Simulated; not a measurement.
# Ca3PN: the cost of one run

Method: DFT PBE, scalar-relativistic, plane waves, PAW.

2 further runs of the same task are left out: 1 that didn't finish, 1 set aside as unsound or not needed.

### 1 The structure to begin with

Symmetry: Pm-3m, No. 221, cubic system. Conventional cell: a = 4.730 Å, b = 4.730 Å, c = 4.730 Å, α = 90.00°, β = 90.00°, γ = 90.00°. Ca (site symmetry 4/mmm) is surrounded by 2 N at 2.37 Å and 8 Ca at 3.34 Å and 4 P at 3.34 Å. P (site symmetry m-3m) has 12 Ca at 3.34 Å as nearest neighbours. Around N (site symmetry m-3m) lie 6 Ca at 2.37 Å.

As a file:

```xyz
5
Lattice="4.7300 0.0000 0.0000 0.0000 4.7300 0.0000 0.0000 0.0000 4.7300" Properties=species:S:1:pos:R:3 pbc="T T T"
Ca    0.0000    2.3650    2.3650
Ca    2.3650    0.0000    2.3650
Ca    2.3650    2.3650    0.0000
P     0.0000    0.0000    0.0000
N     2.3650    2.3650    2.3650
```

Source of the structure: the Crystallography Open Database.

### 2 Probe: one point at the start

The input, input.yaml:

```yaml
crystal:
  lattice:
    - [4.73, 0.0, 0.0]
    - [0.0, 4.73, 0.0]
    - [0.0, 0.0, 4.73]
  atoms:
    - { symbol: Ca, position: [0.0, 0.5, 0.5] }
    - { symbol: Ca, position: [0.5, 0.0, 0.5] }
    - { symbol: Ca, position: [0.5, 0.5, 0.0] }
    - { symbol: P, position: [0.0, 0.0, 0.0] }
    - { symbol: "N", position: [0.5, 0.5, 0.5] }
basis:
  ecutwfc: 420
kpoints:
  mp_grid: { grid: [4, 4, 4] }
hamiltonian:
  xc: pbe
scf:
  occupations: { method: gaussian, width: 0.1 }
output:
  forces: true
  stress: true
  eigenvalues: true
```

On the command line:

```console
$ dft run input.yaml --threads 1 --pin off --max-ram 1228MiB --backend cpu --events-out ev --progress --plain --runs-dir out
```

Q: Estimate wall time and peak memory on 1 thread of an x86-64 CPU, shared host.

About 1.2 s, with a peak of 0.46 GiB.
